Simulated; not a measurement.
**Ba2CuTeO6, relaxation**

The command:

```bash
dft run input.yaml --threads 2 --pin off --max-ram 4096MiB --backend cpu --events-out ev --progress --plain --runs-dir out
```

Input:

```yaml
crystal:
  lattice:
    - [-0.02624, 5.851484, -0.052135]
    - [5.443377, -0.02624, 0.054468]
    - [2.666465, 2.952922, -4.365967]
  atoms:
    - { symbol: Cu, position: [0.033696, 0.041372, 0.97987] }
    - { symbol: O, position: [0.251834, 0.277315, 0.996408] }
    - { symbol: O, position: [0.263636, 0.76899, 0.015747] }
    - { symbol: O, position: [0.752589, 0.774994, 0.978985] }
    - { symbol: O, position: [0.732188, 0.237361, 0.0306] }
    - { symbol: Te, position: [0.523493, 0.518875, 0.951785] }
    - { symbol: O, position: [0.304201, 0.274218, 0.43195] }
    - { symbol: O, position: [0.707352, 0.727482, 0.577645] }
    - { symbol: Ba, position: [0.758818, 0.236635, 0.49476] }
    - { symbol: Ba, position: [0.255875, 0.727885, 0.505488] }
kpoints:
  mp_grid: { grid: [4, 4, 4], shift: [0.5, 0.5, 0.0] }
magnetization:
  spin_polarized: true
scf:
  occupations: { method: cold, width: 0.0873 }
  lower_state_search: "off"
hamiltonian:
  pseudopotentials: { kind: paw }
  xc: pbe
  hubbard:
    projectors: all-electron-ortho-atomic
    sites: [{ species: Cu, l: d, u_eff: 5.23 }]
basis:
  ecutwfc: 420
  fft_grid_basis: typed
relax:
  max_steps: 40
  cell: { p_target: 20.0 }
  f_tol: 0.03
output:
  forces: true
  stress: true
  eigenvalues: true
  populations: true
  elf: true
  write_potential: true
  volumetric_format: npy
  dos:
    e_range: [-12, 8]
    de: 0.05
    projected: { site_lists: { Ba: [Ba], Cu: [Cu], O: [O], Te: [Te] } }
  write_density: true
  bader: false
checkpoint:
  read: saved_state
```

Origin of the cell: a strained cell with displaced atoms, so it need not be a known compound.

The saved state is a converged single point of the same cell, with its larger moments on Cu1 up.

Excerpt of the output:

```
Cu: projections on atomic orbitals take those of the free atom [Ne] 3s2 3p6 3d10 4s1, of charge +0.00 (hamiltonian.pseudopotentials.projection_atoms); the dataset's partial waves leave at mos […]
O: projections on atomic orbitals take those of the free atom [He] 2s2 2p4, of charge +0.00 (hamiltonian.pseudopotentials.projection_atoms); the dataset's partial waves leave at most 1.9e-8 o […]
Te: projections on atomic orbitals take those of the free atom [Kr] 4d10 5s2 5p4, of charge +0.00 (hamiltonian.pseudopotentials.projection_atoms); the dataset's partial waves leave at most 7. […]
Ba: projections on atomic orbitals take those of the free atom [Kr 4d10] 5s2 5p6 6s2, of charge +0.00 (hamiltonian.pseudopotentials.projection_atoms); the dataset's partial waves leave at mos […]
Pseudopotentials: kind: paw
Pseudopotential: Cu, paw, valence charge 19, recommended cutoff 420 eV (normal), Cu.paw
Pseudopotential: O, paw, valence charge 6, recommended cutoff 420 eV (normal), O.paw
Pseudopotential: Te, paw, valence charge 16, recommended cutoff 420 eV (normal), Te.paw
Pseudopotential: Ba, paw, valence charge 10, recommended cutoff 420 eV (normal), Ba.paw
Functional definition: PBE
  exchange = pbe_x(kappa = kappa, mu = beta*pi^2/3)
[… 16 lines left out …]
Initial density: read from a saved state, or passed on in memory by an earlier SCF of this step, an earlier step, the calling program or the single point that the run made first
Functional: x = pbe(κ = 0.804, μ = 0.219515), c = pbe(β = 0.066725)
SCF iter   1: F=—  HF=-28907.511622 eV  Δρ=8.66e-3  dr2=1.39e-2  dr2_m=1.51e-2  M=0.995 μB ∫|m|=1.076 μB
SCF iter   2: F=—  HF=-28907.664725 eV  S|Δr|=   1.32e-2  Δρ=6.11e-3  dr2=6.40e-3  dr2_m=7.45e-3  M=0.995 μB ∫|m|=1.071 μB
SCF iter   3: F=—  HF=-28907.856678 eV  S|Δr|=   4.60e-3  Δρ=5.95e-4  dr2=9.05e-4  dr2_m=3.33e-5  M=0.994 μB ∫|m|=1.069 μB
SCF iter   4: F=—  HF=-28907.853220 eV  S|Δr|=   7.80e-3  Δρ=1.63e-4  dr2=5.46e-5  dr2_m=4.70e-6  M=0.994 μB ∫|m|=1.069 μB
SCF iter   5: F=—  HF=-28907.850792 eV  S|Δr|=   4.19e-3  Δρ=9.53e-5  dr2=1.98e-5  dr2_m=2.13e-6  M=0.994 μB ∫|m|=1.069 μB
SCF iter   6: F=—  HF=-28907.852993 eV  S|Δr|=   3.72e-3  Δρ=5.20e-5  dr2=7.49e-6  dr2_m=4.57e-7  M=0.994 μB ∫|m|=1.070 μB
[… 7 lines left out …]
SCF iter  14: F=—  HF=-28907.918090 eV  S|Δr|=   3.83e-7  Δρ=1.24e-4  dr2=2.43e-5  dr2_m=3.42e-6  M=1.000 μB ∫|m|=1.076 μB
SCF iter  15: F=—  HF=-28907.918089 eV  S|Δr|=   4.03e-7  Δρ=5.99e-5  dr2=1.23e-5  dr2_m=1.59e-7  M=1.000 μB ∫|m|=1.076 μB
SCF iter  16: F=—  HF=-28907.918086 eV  S|Δr|=   1.43e-7  Δρ=1.72e-5  dr2=1.11e-6  dr2_m=8.28e-9  M=1.000 μB ∫|m|=1.076 μB
SCF iter  17: F=—  HF=-28907.918086 eV  S|Δr|=   1.13e-8  Δρ=6.66e-6  dr2=1.19e-7  dr2_m=4.30e-9  M=1.000 μB ∫|m|=1.076 μB
SCF iter  18: F=-28907.918086 eV  HF=-28907.918086 eV  S|Δr|=   3.54e-9  Δρ=5.26e-6  dr2=4.48e-8  dr2_m=5.32e-9  M=1.000 μB ∫|m|=1.076 μB
SCF iter  19: F=-28907.918086 eV  HF=-28907.918086 eV  S|Δr|=   3.90e-9  Δρ=2.15e-6  dr2=1.19e-8  dr2_m=7.36e-10  M=1.000 μB ∫|m|=1.076 μB
relax step   1: F+E_penalty+E_count = -28907.918087 eV  Δ(F+E_penalty+E_count) = +0.000e0 eV  max|allowed force component| = 1.579e1 eV/Å  Δτ_max = 0.0000 Å  P = +10.194 GPa  Ω = 139.073 Å³ […]
relax step   2: F+E_penalty+E_count = -28909.437035 eV  Δ(F+E_penalty+E_count) = -1.519e0 eV  max|allowed force component| = 4.378e0 eV/Å  Δτ_max = 0.1444 Å  P = +17.735 GPa  Ω = 126.689 Å³ […]
relax step   3: F+E_penalty+E_count = -28909.080114 eV  Δ(F+E_penalty+E_count) = +3.569e-1 eV  max|allowed force component| = 1.160e0 eV/Å  Δτ_max = 0.1168 Å  P = +24.873 GPa  Ω = 121.021 Å³ […]
relax step   4: F+E_penalty+E_count = -28909.557777 eV  Δ(F+E_penalty+E_count) = -4.777e-1 eV  max|allowed force component| = 5.001e-1 eV/Å  Δτ_max = 0.1254 Å  P = +19.071 GPa  Ω = 123.228 Å³ […]
relax step   5: F+E_penalty+E_count = -28909.544081 eV  Δ(F+E_penalty+E_count) = +1.370e-2 eV  max|allowed force component| = 8.820e-2 eV/Å  Δτ_max = 0.0363 Å  P = +20.172 GPa  Ω = 123.023 Å³ […]
relax step   6: F+E_penalty+E_count = -28909.543675 eV  Δ(F+E_penalty+E_count) = +4.056e-4 eV  max|allowed force component| = 3.881e-2 eV/Å  Δτ_max = 0.0151 Å  P = +20.051 GPa  Ω = 123.009 Å³ […]
relax step   7: F+E_penalty+E_count = -28909.540181 eV  Δ(F+E_penalty+E_count) = +3.495e-3 eV  max|allowed force component| = 3.828e-2 eV/Å  Δτ_max = 0.0045 Å  P = +19.991 GPa  Ω = 122.979 Å³ […]
relax step   8: F+E_penalty+E_count = -28909.541537 eV  Δ(F+E_penalty+E_count) = -1.356e-3 eV  max|allowed force component| = 9.129e-3 eV/Å  Δτ_max = 0.0029 Å  P = +20.015 GPa  Ω = 122.989 Å³ […]
relax step   9: F+E_penalty+E_count = -28909.543274 eV  Δ(F+E_penalty+E_count) = -1.737e-3 eV  max|allowed force component| = 1.866e-3 eV/Å  Δτ_max = 0.0008 Å  P = +19.992 GPa  Ω = 123.003 Å³ […]
relax step  10: F+E_penalty+E_count = -28909.516159 eV  Δ(F+E_penalty+E_count) = +2.712e-2 eV  max|allowed force component| = 4.534e-3 eV/Å  Δτ_max = 0.0000 Å  P = +19.607 GPa  Ω = 123.003 Å³  stress off target by 4.89e-1 GPa […]
relax step  11: F+E_penalty+E_count = -28909.445067 eV  Δ(F+E_penalty+E_count) = +7.109e-2 eV  max|allowed force component| = 1.691e-2 eV/Å  Δτ_max = 0.0043 Å  P = +20.537 GPa  Ω = 122.419 Å³ […]
relax step  12: F+E_penalty+E_count = -28909.485180 eV  Δ(F+E_penalty+E_count) = +3.098e-2 eV  max|allowed force component| = 1.747e-3 eV/Å  Δτ_max = 0.0022 Å  P = +20.012 GPa  Ω = 122.744 Å³ […]
relax step  13: F+E_penalty+E_count = -28909.484123 eV  Δ(F+E_penalty+E_count) = +1.057e-3 eV  max|allowed force component| = 1.841e-3 eV/Å  Δτ_max = 0.0000 Å  P = +20.002 GPa  Ω = 122.744 Å³  stress off target by 1.16e-2 GPa […]
SCF 13 converged in 5 iterations: F = -28909.484123 eV  dr2 = 4.67e-11
basis re-selected at this cell: Δ(F+E_penalty+E_count) = +1.057e-3 eV, ΔP = -0.009 GPa vs the last step (what re-selecting the basis moved, of the pressure what is left beyond the Pulay corre […]
SCF converged after 5 iterations
Stability not checked: this state was not tested for a lower state beside it, because cold or Methfessel-Paxton smearing, or corrected tetrahedra, fill the levels in a way that the test cannot read (fill_not_monotonic; […]
Magnetization: 1.0000 μB (46.0000 up, 45.0000 down)
Absolute magnetization: 1.0459 μB (∫|ρ↑−ρ↓|, with the PAW one-centre terms)
Spin contamination: 0.0024 ħ² per cell (⟨S²⟩ above its minimum at these occupations)
Per-site moments (μB) at R_I (Å): [(0.694381, 0.806545), (0.048196, 0.793782), (0.048021, 0.793771), (0.048196, 0.793783), (0.048022, 0.793771), (0.009939, 0.781915), (0.033321, 0.781916), (0 […]
Free energy (F): -28909.484123 eV
Harris-Foulkes:  -28909.484123 eV  (|F-HF|=8.73e-11)
Internal energy: -28909.484123 eV  (E = F + TS)
E sigma→0 (E₀):  -28909.484123 eV
Fermi energy:    12.177811 eV
--- Per-component energies (eV) ---
  E_band       = -507.884015
  E_kinetic    = 1895.766600
  E_local      = -8836.895155  (includes V_loc(G=0)·N_el)
  E_nonlocal   = 485.894994
  E_hartree    = 4081.147887
  E_xc         = -1002.374636
  E_vxc        = -1069.680490  (∫ρ·V_xc dr)
  E_hubbard    = 0.763900  (on-site DFT+U / exact-exchange correction)
  E_vhub       = -22.711884  (the Hubbard potential's part of the band-sum identity)
  E_paw        = -17730.729538  (= ΣΔE_a)
  E_vpaw       = -1122.568585  (= ΣTr[D̂ρ^β])
  E_aug_tail   = 0.015182  (compensation charges beyond the density's cutoff)
  E_ewald      = -7803.073358
  E_smearing   = 0.000000  (= −TS)
  Σ components = -28909.484123   (vs F -28909.484123, Δ=0.00e0)
--- Forces (eV/Å), atoms counted from 1 ---
  atom   1  Cu     0.000010     0.000002     0.000019
  atom   2  O      0.000186     0.000386    -0.000043
  atom   3  O      0.000895    -0.000664    -0.000096
  atom   4  O     -0.000193    -0.000413     0.000067
  atom   5  O     -0.000906     0.000681     0.000104
  atom   6  Te     0.000020     0.000028    -0.000001
  atom   7  O      0.000010    -0.000058    -0.001737
  atom   8  O      0.000011     0.000052     0.001841
  atom   9  Ba    -0.000128    -0.000819    -0.000118
  atom  10  Ba     0.000095     0.000805    -0.000035
  max |Σ_I F_I| component: 1.04e-7 eV/Å
--- Stress (GPa, compression-positive) ---
       20.009956      -0.003193      -0.002208
       -0.003192      19.999396       0.003341
       -0.002207       0.003341      19.998133
  P = ⅓ Tr σ = 20.0025 GPa (200.025 kbar)
Occupation matrices written to <dir>
--- Relaxed structure (11 steps of the walk, 10 accepted, 2 SCFs on fresh bases) ---
  F+E_penalty+E_count = -28909.484123 eV   max|allowed force component| = 1.841e-3 eV/Å   (the final SCF, on the basis selected at the relaxed cell)
  cell:  # Å, volume = 122.7438 Å³
    - [0.000521, 5.487140, 0.000919]
    - [5.486901, 0.000483, -0.001000]
    - [2.742875, 2.744585, -4.076907]
  atoms:
    - { symbol: Cu, position: [0.008368, 0.008512, 0.996324] }
    - { symbol: O, position: [0.260409, 0.260548, 0.996323] }
    - { symbol: O, position: [0.260363, 0.756516, -0.003680] }
    - { symbol: O, position: [0.756327, 0.756477, 0.996326] }
    - { symbol: O, position: [0.756374, 0.260509, -0.003672] }
    - { symbol: Te, position: [0.508368, 0.508512, 0.996324] }
    - { symbol: O, position: [0.275891, 0.276041, 0.461278] }
    - { symbol: O, position: [0.740845, 0.740984, 0.531371] }
    - { symbol: Ba, position: [0.758384, 0.258516, 0.496316] }
    - { symbol: Ba, position: [0.258354, 0.758512, 0.496327] }
--- Löwdin populations: 10 sites ---
  site symbol       q [e]    m [muB]
     0     Cu     17.7668     0.6481
     1      O      7.0563     0.0636
     2      O      7.0563     0.0634
     3      O      7.0563     0.0636
     4      O      7.0563     0.0634
     5     Te     13.3629     0.0085
     6      O      7.0609     0.0402
     7      O      7.0609     0.0402
     8     Ba      8.2464    -0.0006
     9     Ba      8.2464    -0.0006
  spilling = 0.011324 (of n_electrons = 91.000000)
```

Before:

Space group P1 (No. 1); the run's cell has a = 5.852 Å, b = 5.444 Å, c = 5.907 Å, α = 63.80°, β = 59.71°, γ = 90.54°. Shortest distances: O–Te 1.64 Å, Cu–O 1.87 Å, O–O 2.52 Å, Ba–O 2.58 Å, Ba–Cu 3.24 Å, Ba–Te 3.36 Å.

After:

Space group I4/mmm (No. 139); the run's cell has a = 5.487 Å, b = 5.487 Å, c = 5.628 Å, α = 60.82°, β = 60.82°, γ = 89.99°. Shortest distances: O–Te 1.90 Å, Cu–O 1.96 Å, O–O 2.70 Å, Ba–O 2.75 Å, Ba–Cu 3.42 Å, Ba–Te 3.42 Å.

- Enthalpy lowered by: 360.4 meV/atom
- Volume change: -11.74 %
- Final pressure: 20.00 GPa
- Relaxation steps listed: 13
- Site moments at the end (small spheres, which read low): Cu1 +0.7 μB
- Total moment: 1.00 μB

Caveats: no spin-orbit coupling, though heavy elements are present; the given cell is far from equilibrium, with atoms too close or a volume far off; the magnetic state was chosen at the start cell and may not be the lowest after relaxing.

Time: 9.9 min on 2 threads of Arm Neoverse V2, on a shared host, peak memory 0.79 GiB, from a saved density.
